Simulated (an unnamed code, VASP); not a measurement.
**Two plane-wave programs on AgI**

```
CELL_PARAMETERS angstrom
0.00000 3.24582 3.24582
3.24582 0.00000 3.24582
3.24582 3.24582 0.00000
ATOMIC_POSITIONS crystal
Ag 0.00000 0.00000 0.00000
I 0.25000 0.25000 0.25000
```

Change from the starting cell: hydrostatic strain -1.3%.

Alike in both runs: task single point; functional r2SCAN; k mesh 6 × 6 × 6; no spin polarisation.

```csv
,VASP,unnamed code
version,VASP 6.6.1,unnamed code
potentials or method,"VASP PAW PBE potentials, release 64 (Ag, I)","plane waves, PAW"
plane-wave cutoff (eV),520,500
occupations,"gaussian, width 0.01 eV",fixed
valence electrons in the cell,18,36
```

The unnamed code gave:

```
gap on the k mesh at the Fermi level (eV) : 1.82
pressure (GPa)                            : 1.3
```

Task: Which values does VASP return?

Result: gap on the k mesh at the Fermi level (eV): 1.79; pressure (GPa): 1.1.

The two sets of potentials don't hold the same shells in valence.

Caveats: the PAW data sets were made with another functional, which shifts forces and pressure a little (VASP); spin-orbit coupling is left out, which moves the levels of the heavy elements.
